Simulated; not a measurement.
An input:

```yaml
crystal:
  lattice:
    - [6.1448216752, 0.0, 0.0]
    - [-3.0724108376, 5.3215716725, 0.0]
    - [0.0, 0.0, 3.6454797792]
  atoms:
    - { symbol: Na, position: [1.0, 1.0, 1.0] }
    - { symbol: Na, position: [0.3333333333, 0.6666666667, 0.5] }
    - { symbol: Na, position: [0.6666666667, 0.3333333333, 0.5] }
hamiltonian:
  xc: rpbe
  pseudopotentials:
    kind: paw
    paw:
      Na: "pseudopotentials/Na.paw"
basis:
  ecutwfc: 420
  fft_grid_basis: typed
kpoints:
  mp_grid: { grid: [8, 8, 11], shift: [0, 0, 0] }
magnetization:
  spin_polarized: false
scf:
  occupations: { method: fermi_dirac, width: 0.1 }
```

Terminal output

```
Engine: dft, x86_64-unknown-linux-gnu
Pseudopotentials: kind: paw
Pseudopotential: Na, paw, valence charge 9, recommended cutoff 420 eV (normal) 
Functional definition: RPBE
  parameter kappa = 0.804
  parameter beta = 0.06672455060314922
  exchange = rpbe_x(kappa = kappa, mu = beta*pi^2/3)
  correlation = pbe_c(beta = beta)
Crystal: 3 atoms, lattice volume = 119.208 Å³
Basis set: ecut = 420 eV, 2311 PW (Γ)
Bands: 18, of which v1, the nominal top of the filled ones, is band 14 counted from 1 (13 counted from 0)
Symmetry: 24 space group operations
Space group: P6/mmm (ITA 191), of the structure as read, at distance tolerance 4.9e-5 Å
k-points: 60 of 704
Non-local potential: Na, projectors of the file, l = 0: 3, l = 1: 2, l = 2: 1
PAW form: soft (Blöchl's): semilocal exchange-correlation on the pseudo side does not see the compensation charge
PAW frozen core: Na, regenerated for the run's functional, and the local potential with it (the file was generated under x = pbe(κ = 0.804, μ = 0.2195149727645171), c = pbe(β = 0.06672455060314922))
PAW one-centre angular grid: Na, 110 points (default); XC on 64 Gauss nodes
Initial density: superposition of atomic densities (neutral atoms: chi_scale 0, normalization atom), corrected by the library's trained network
Initial wavefunctions: pseudopotential atomic-orbital guess
Functional: x = rpbe, c = pbe(β = 0.06672455060314922)
SCF iter   1: F=—  HF=-4467.310385 eV  |F-HF|=—  |Δ(HF+E_count)|=         —  Δρ=2.18e-3  dr2=2.67e-3  ethr=1.77e-3  ⟨swp⟩=4.1  Hψ=4498  notcnv=0
SCF iter   2: F=—  HF=-4467.308374 eV  |F-HF|=—  |Δ(HF+E_count)|=   2.01e-3  Δρ=5.16e-4  dr2=3.11e-4  ethr=9.90e-6  ⟨swp⟩=2.0  Hψ=2342  notcnv=0
SCF iter   3: F=—  HF=-4467.308532 eV  |F-HF|=—  |Δ(HF+E_count)|=   1.57e-4  Δρ=2.84e-4  dr2=1.22e-4  ethr=1.15e-6  ⟨swp⟩=1.0  Hψ=1081  notcnv=0
SCF iter   4: F=—  HF=-4467.308596 eV  |F-HF|=—  |Δ(HF+E_count)|=   6.46e-5  Δρ=6.28e-5  dr2=9.00e-6  ethr=4.51e-7  ⟨swp⟩=1.9  Hψ=1175  notcnv=0
SCF iter   5: F=—  HF=-4467.308592 eV  |F-HF|=—  |Δ(HF+E_count)|=   4.60e-6  Δρ=1.27e-5  dr2=1.86e-7  ethr=3.33e-8  ⟨swp⟩=2.9  Hψ=1799  notcnv=0
SCF iter   6: F=-4467.308592 eV  HF=-4467.308592 eV  |F-HF|=3.18e-9  |Δ(HF+E_count)|=   1.10e-7  Δρ=3.17e-6  dr2=2.30e-8  ethr=3.70e-10  ⟨swp⟩=2.0  Hψ=2136  notcnv=0
SCF 1 converged in 6 iterations: F = -4467.308592 eV  dr2 = 2.30e-8
SCF converged after 6 iterations
Free energy (F): -4467.308592 eV
Harris-Foulkes:  -4467.308592 eV  (|F-HF|=3.18e-9)
Internal energy: -4467.257590 eV  (E = F + TS)
E sigma→0 (E₀):  -4467.283091 eV
Entropy (-TS):   -0.051002 eV (-17.001 meV/atom)
Fermi energy:    1.572365 eV
--- Per-component energies (eV) ---
  E_band       = -730.098118
  E_kinetic    = 360.323264
  E_local      = -4393.104277  (includes V_loc(G=0)·N_el)
  E_nonlocal   = 344.149930
  E_hartree    = 1612.221830
  E_xc         = -116.004250
  E_vxc        = -147.997262  (∫ρ·V_xc dr)
  E_paw        = -796.194991  (= ΣΔE_a)
  E_vpaw       = -117.910473  (= ΣTr[D̂ρ^β])
  E_aug_tail   = -0.000111  (compensation charges beyond the density's cutoff)
  E_ewald      = -1478.573929
  E_core_change = -0.075056  (= ΣΔE_core)
  E_smearing   = -0.051002  (= −TS)
  E_closure    = -0.000000  (closes the sum)
  Σ components = -4467.308592   (vs F -4467.308592, Δ=0.00e0)
```

Time and hardware: the run behind this (3 atoms in its input) took 3.5 s (wall time) on 2 threads (processor not recorded). The program was a development build.
